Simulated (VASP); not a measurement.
# TePt (F-43m) in VASP: further runs, part 2 of 2

VASP 6.6.1. Earlier steps stand in the parts before.

## (4) Electric field gradients, PBE

File INCAR:

```
PREC = Accurate ; ENCUT = 520
EDIFF = 1E-8 ; ISMEAR = 0
SIGMA = 0.02 ; LREAL = F
LASPH = T ; NELM = 80
ALGO = Normal ; ISIF = 2
LWAVE = F ; LCHARG = F
GGA = PE ; LEFG = T
```

File KPOINTS:

```
regular mesh
0
Gamma
  7 7 7
```

File POSCAR:

```
TePt
1.0
    0.0000000000      3.2450425500      3.2450425500
    3.2450425500      0.0000000000      3.2450425500
    3.2450425500      3.2450425500      0.0000000000
Pt Te
1 1
Direct
    0.0000000000      0.0000000000      0.0000000000
    0.2500000000      0.2500000000      0.2500000000
```

Potentials or basis: VASP PAW PBE potentials, release 64 (Pt, Te).

Launch:

```console
cat potpaw_PBE.64/Pt/POTCAR potpaw_PBE.64/Te/POTCAR > POTCAR
mpirun -np 1 vasp_std > vasp.out
```

OUTCAR:

```text
PREC = Accurate
   ENCUT = 520
   EDIFF = 1E-8
   ISMEAR = 0
   LREAL = F
   LASPH = T
   NELM = 80
   ISIF = 2
   GGA = PE

 ion  position               nearest neighbor table
   1  0.000  0.000  0.000-   2 2.81   2 2.81   2 2.81   2 2.81
   2  0.250  0.250  0.250-   1 2.81   1 2.81   1 2.81   1 2.81

  LATTYP: Found a face centered cubic cell.
 ALAT       =     6.4900851000

  Lattice vectors:

 A1 = (   0.0000000000,   3.2450425500,   3.2450425500)
 A2 = (   3.2450425500,   0.0000000000,   3.2450425500)
 A3 = (   3.2450425500,   3.2450425500,   0.0000000000)

Analysis of symmetry for initial positions (statically):
=====================================================================
 Subroutine PRICEL returns:
 Original cell was already a primitive cell.

 Routine SETGRP: Setting up the symmetry group for a
 face centered cubic supercell.

 Subroutine GETGRP returns: Found 24 space group operations
 (whereof 24 operations were pure point group operations)
 out of a pool of 48 trial point group operations.

The static configuration has the point symmetry T_d .

Analysis of symmetry for dynamics (positions and initial velocities):
=====================================================================
 Subroutine PRICEL returns:
 Original cell was already a primitive cell.

 Routine SETGRP: Setting up the symmetry group for a
 face centered cubic supercell.

 Subroutine GETGRP returns: Found 24 space group operations
 (whereof 24 operations were pure point group operations)
 out of a pool of 48 trial point group operations.

The dynamic configuration has the point symmetry T_d .

 Subroutine INISYM returns: Found 24 space group operations
 (whereof 24 operations are pure point group operations),
 and found     1 'primitive' translations

----------------------------------------------------------------------------------------

                                     Primitive cell

  volume of cell :      68.3426

  direct lattice vectors                    reciprocal lattice vectors
     0.000000000  3.245042550  3.245042550    -0.154081185  0.154081185  0.154081185
     3.245042550  0.000000000  3.245042550     0.154081185 -0.154081185  0.154081185
     3.245042550  3.245042550  0.000000000     0.154081185  0.154081185 -0.154081185

  length of vectors
     4.589183185  4.589183185  4.589183185     0.266876440  0.266876440  0.266876440

  position of ions in fractional coordinates (direct lattice)
     0.000000000  0.000000000  0.000000000
     0.250000000  0.250000000  0.250000000

  ion indices of the primitive-cell ions
   primitive index   ion index
                 1           1
                 2           2

----------------------------------------------------------------------------------------

 KPOINTS: regular mesh

Automatic generation of k-mesh.
 Grid dimensions read from file:
 generate k-points for:    7    7    7

 Generating k-lattice:

[... 75 lines left out ...]
     AMIX     =   0.40;   BMIX     =  1.00
     AMIX_MAG =   1.60;   BMIX_MAG =  1.00
  volume/ion in A,a.u.               =      34.17       230.60
  Fermi-wavevector in a.u.,A,eV,Ry     =   1.008984  1.906704 13.851403  1.018049
  Thomas-Fermi vector in A             =   2.141885
   LORBIT       =      0    0 simple, 1 ext, 2 COOP (PROOUT), +10 PAW based schemes
   GGA     = PE    functional components
   LHFCALC =     F    Hartree Fock is set to
   AEXX    =    0.0000 exact exchange contribution
   IVDW    =     0    specifies the selected vdW correction
   LEPSILON=     F    determine dielectric tensor
   LRPA    =     F    only Hartree local field effects (RPA)
 non-spin polarized calculation
 Gauss-broadening in eV      SIGMA  =   0.02
  energy-cutoff  :      520.00
  volume of cell :       68.34
 maximum number of plane-waves:      1865
 NGX is ok and might be reduce to    36
   NGX = 17   NGY = 17   NGZ = 17

 number of electron      16.0000001 magnetization

 Free energy of the ion-electron system (eV)
  ---------------------------------------------------
  ext. energy  EPLUGINS =         0.00000000
  ---------------------------------------------------
  free energy    TOTEN  =        -8.89285100 eV

  energy without entropy =       -8.89254758  energy(sigma->0) =       -8.89269929

 E-fermi :   3.6497     XC(G=0):  -8.7423

 val. band max:        3.6301066261   @ k =  -0.2857   0.1429   0.0000
 cond. band min:       3.7454907751   @ k =   0.2857   0.2857   0.0000
 fundamental gap:      0.1153841490
 Fermi energy:         3.6496651167

 k-point     1 :       0.0000    0.0000    0.0000
  band No.  band energies     occupation
      1      -7.9675      2.00000
      2      -0.0591      2.00000
      3      -0.0591      2.00000
      4      -0.0591      2.00000
      5       1.6417      2.00000
      6       1.6417      2.00000
      7       4.5537      0.00000
      8       5.4154      0.00000
      9       5.4154      0.00000
     10       5.4154      0.00000
     11       9.1769      0.00000
     12       9.1769      0.00000
[... 271 lines left out ...]
 k-point    20 :      -0.2857    0.4286    0.1429
  band No.  band energies     occupation
      1      -7.2875      2.00000
      2      -0.6227      2.00000
      3      -0.0154      2.00000
      4       0.5460      2.00000
      5       1.4924      2.00000
      6       1.7104      2.00000
      7       2.1753      2.00000
      8       2.3940      2.00000
      9       3.3607      2.00000
     10       7.9169      0.00000
     11       9.1817      0.00000
     12      10.4243      0.00000

------------------------ aborting loop because EDIFF is reached ----------------------------------------

  FORCE on cell =-STRESS in cart. coord.  units (eV):
  Direction    XX          YY          ZZ          XY          YZ          ZX
  --------------------------------------------------------------------------------------
  -------------------------------------------------------------------------------------
  Total       -4.5391131     -4.5391131     -4.5391131      0.0000000      0.0000000      0.0000000
  in kB     -106.4119503   -106.4119503   -106.4119503      0.0000000      0.0000000      0.0000000
  external PRESSURE =    -106.4119503 kB  Pullay stress =       0.0000000 kB

 VOLUME and BASIS-vectors are now :
 -----------------------------------------------------------------------------
  energy-cutoff  :      520.00
  volume of cell :       68.34
      direct lattice vectors                 reciprocal lattice vectors
     0.000000000  3.245042550  3.245042550    -0.154081185  0.154081185  0.154081185
     3.245042550  0.000000000  3.245042550     0.154081185 -0.154081185  0.154081185
     3.245042550  3.245042550  0.000000000     0.154081185  0.154081185 -0.154081185

 POSITION                                       TOTAL-FORCE (eV/Angst)
 -----------------------------------------------------------------------------------
      0.00000      0.00000      0.00000        -0.000000     -0.000000     -0.000000
      1.62252      1.62252      1.62252         0.000000      0.000000      0.000000
 -----------------------------------------------------------------------------------
    total drift:                               -0.000000     -0.000000     -0.000000

  FREE ENERGIE OF THE ION-ELECTRON SYSTEM (eV)
  ---------------------------------------------------
  free  energy   TOTEN  =        -8.8928510004 eV

  energy  without entropy=       -8.8925475830  energy(sigma->0) =       -8.89269929

 Electric field gradients (V/A^2)
---------------------------------------------------------------------
 ion       V_xx      V_yy      V_zz      V_xy      V_xz      V_yz
---------------------------------------------------------------------
   1       0.000     0.000    -0.000     0.000     0.000     0.000
   2      -0.000     0.000    -0.000    -0.000    -0.000    -0.000
---------------------------------------------------------------------

 Electric field gradients after diagonalization (V/A^2)
 (convention: |V_zz| > |V_xx| > |V_yy|)
----------------------------------------------------------------------
 ion       V_xx      V_yy      V_zz     asymmetry (V_yy - V_xx)/ V_zz
----------------------------------------------------------------------
   1      -0.000    -0.000     0.000       0.000
   2       0.000     0.000    -0.000       0.000
----------------------------------------------------------------------

           NMR quadrupolar parameters

 Cq : quadrupolar parameter    Cq=e*Q*V_zz/h
 eta: asymmetry parameters     (V_yy - V_xx)/ V_zz
 Q  : nuclear electric quadrupole moment in mb (millibarn)
----------------------------------------------------------------------
 ion       Cq(MHz)       eta       Q (mb)
----------------------------------------------------------------------
   1       0.000       0.000       1.000
   2      -0.000       0.000       1.000
----------------------------------------------------------------------
```

OSZICAR:

```text
N       E                     dE             d eps       ncg     rms          rms(c)
DAV:   1     0.758793022569E+02    0.75879E+02   -0.66426E+03   480   0.111E+03
DAV:   2    -0.566675340125E+01   -0.81546E+02   -0.73924E+02   572   0.194E+02
DAV:   3    -0.898422170399E+01   -0.33175E+01   -0.32722E+01   580   0.417E+01
DAV:   4    -0.903602741013E+01   -0.51806E-01   -0.51792E-01   656   0.565E+00
DAV:   5    -0.903630261899E+01   -0.27521E-03   -0.27516E-03   588   0.355E-01    0.623E+00
DAV:   6    -0.892603148672E+01    0.11027E+00   -0.53554E-01   504   0.664E+00    0.380E+00
DAV:   7    -0.889953134892E+01    0.26500E-01   -0.88060E-02   516   0.257E+00    0.213E+00
DAV:   8    -0.889316737167E+01    0.63640E-02   -0.42469E-02   508   0.186E+00    0.625E-01
DAV:   9    -0.889293738398E+01    0.22999E-03   -0.10995E-03   616   0.249E-01    0.406E-01
DAV:  10    -0.889284034139E+01    0.97043E-04   -0.78538E-04   536   0.209E-01    0.437E-02
DAV:  11    -0.889284332896E+01   -0.29876E-05   -0.42448E-05   608   0.517E-02    0.102E-02
DAV:  12    -0.889284954613E+01   -0.62172E-05   -0.69092E-06   540   0.189E-02    0.672E-03
DAV:  13    -0.889285074344E+01   -0.11973E-05   -0.17852E-06   572   0.105E-02    0.167E-03
DAV:  14    -0.889285095045E+01   -0.20702E-06   -0.15596E-07   540   0.285E-03    0.113E-03
DAV:  15    -0.889285099513E+01   -0.44678E-07   -0.10710E-08   472   0.729E-04    0.137E-04
DAV:  16    -0.889285100041E+01   -0.52789E-08   -0.10044E-09   332   0.226E-04
   1 F= -.88928510E+01 E0= -.88926993E+01  d E =-.303417E-03
```

stdout:

```text
POSCAR found type information on POSCAR PtTe
 POSCAR found :  2 types and       2 ions
 scaLAPACK will be used
 LDA part: xc-table for (Slater+PW92), standard interpolation
 POSCAR, INCAR and KPOINTS ok, starting setup
 FFT: planning ... GRIDC
 FFT: planning ... GRID_SOFT
 FFT: planning ... GRID
 WAVECAR not read
 entering main loop
ion   1

ion   2
```

Wall time 18 s (1 thread of Intel Xeon 6975P-C (Granite Rapids), shared host); peak memory 0.21 GiB.

What came out:

* Free energy: -8.8929 eV
* Pressure: -10.6 GPa
* Band gap on the k mesh: none (metal or under the smearing width)

Levels at points of the mesh, in eV from the Fermi level:
| k point | band 5 | band 6 | band 7 | band 8 | band 9 | band 10 | band 11 | band 12 |
| --- | --- | --- | --- | --- | --- | --- | --- | --- |
| (0.00, 0.00, 0.00) | -2.01 | -2.01 | 0.90 | 1.77 | 1.77 | 1.77 | 5.53 | 5.53 |

Electric field gradients, principal values (V/Å²):
| atom | Vxx | Vyy | Vzz |
| --- | --- | --- | --- |
| 1 Pt | 0.000 | 0.000 | 0.000 |
| 2 Te | 0.000 | 0.000 | 0.000 |

The run has no spin-orbit coupling, so splittings on Pt, Te are missing.

## (5) Summary

```csv
task,k mesh for the DOS,occupations for the DOS,gap on the mesh (eV),pressure (GPa)
optical spectrum,-,-,none,-10.6
density of states,11 × 11 × 11,tetrahedron,-,-
electric field gradients,-,-,none,-10.6
```

Alike in all rows: level PBE; potentials or basis VASP PAW PBE potentials, release 64 (Pt, Te); no spin polarisation; cell as given; k mesh 7 × 7 × 7; cutoff (eV) 520; smearing gaussian 0.02 eV.

Caveats: spectra need much finer meshes, so this one isn't converged (some runs); independent-particle spectra lack excitons (some runs); the intraband (Drude) part of a metal's response may be missing (some runs); tetrahedron occupations give inexact forces and stress in metals (some runs).

Absolute energies hang on the potentials; compare differences alone.
